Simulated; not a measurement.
A trial form of Ta3Si3N

Computed with an electronic-structure code, DFT PBE, scalar-relativistic, plane waves, PAW. Cutoff 420 eV, Gaussian smearing, Γ-centred meshes. Cell and atoms relax first on a coarse mesh, the cell is then made exact in the group found at 0.06 to 0.08 Å, and last on a converged mesh; the steps can't lower the symmetry of their start. No spin polarisation.

The cell of Ta3Si3N is invented: random cell by space group and Wyckoff sites (R32, No. 155). Its size is a rough estimate.

```
CELL_PARAMETERS angstrom
2.95011 1.70325 3.76893
-2.95011 1.70325 3.76893
0.00000 -3.40649 3.76893
ATOMIC_POSITIONS crystal
Ta 0.89866 0.10134 0.50000
Ta 0.50000 0.89866 0.10134
Ta 0.10134 0.50000 0.89866
Si 0.43495 0.56505 0.00000
Si 0.00000 0.43495 0.56505
Si 0.56505 0.00000 0.43495
N 0.50000 0.50000 0.50000
```

The zero of energy is the elements' standard structures at the same level (N₂ as a molecule); no fitted shifts are applied.

Question: Where does the relaxation end?

Answer: The symmetry stays R32 (No. 155). The volume per atom shrinks by 4.5 %, from 16.2 to 15.5 Å³. The shortest distance goes from 2.07 Å (Ta–Si) to 2.02 Å (Ta–N). The end is written in a standard setting, so origin, axes and order of atoms can differ from the start's. Conventional cell: a = 5.882 Å, c = 10.866 Å. Ta has 1 N at 2.02 Å and 6 Si at 2.61–2.73 Å; Si has 6 Ta at 2.61–2.73 Å and 2 N at 2.69 Å; N is surrounded by 3 Ta at 2.02 Å and 6 Si at 2.69 Å.

```xyz
7
Lattice="2.9409 1.6979 3.6220 -2.9409 1.6979 3.6220 0.0000 -3.3958 3.6220" Properties=species:S:1:pos:R:3 pbc="T T T"
Ta    2.0188    0.0000    5.4329
Ta   -1.0094    1.7484    5.4329
Ta   -1.0094   -1.7484    5.4329
Si    1.0323    1.6979    3.6220
Si   -1.9866    0.0451    3.6220
Si    0.9543   -1.7430    3.6220
N     0.0000    0.0000    5.4329
```

Question: Give its energy and gap.

Answer: The formation energy is −0.16 eV/atom and the gap on the 6×6×6 mesh of the 7-atom cell is 0 eV (a metal).

The last run used Gaussian smearing of 0.10 eV. Spin–orbit coupling, which can matter for Ta, is left out. Symmetry constrained the relaxation, so the result can be a saddle point. Another cell of the same search, in R3m, lies 215 meV/atom lower, so this cell isn't the stable form at this level.

Wall-clock times with 7 atoms in the input, where recorded: PBE single point (2 runs), 38 to 39 s each; PBE cell relaxation (3 runs), 35 to 60 s each. They ran on one thread of Intel Xeon Platinum 8259CL (Skylake/Cascade Lake). Launch command: `dft run input.yaml --threads 1 --pin off --max-ram 2560MiB --backend cpu --events-out ev --progress --plain --runs-dir out`. Each time covers all that its run computed. The hosts were shared, and the program was a development build.
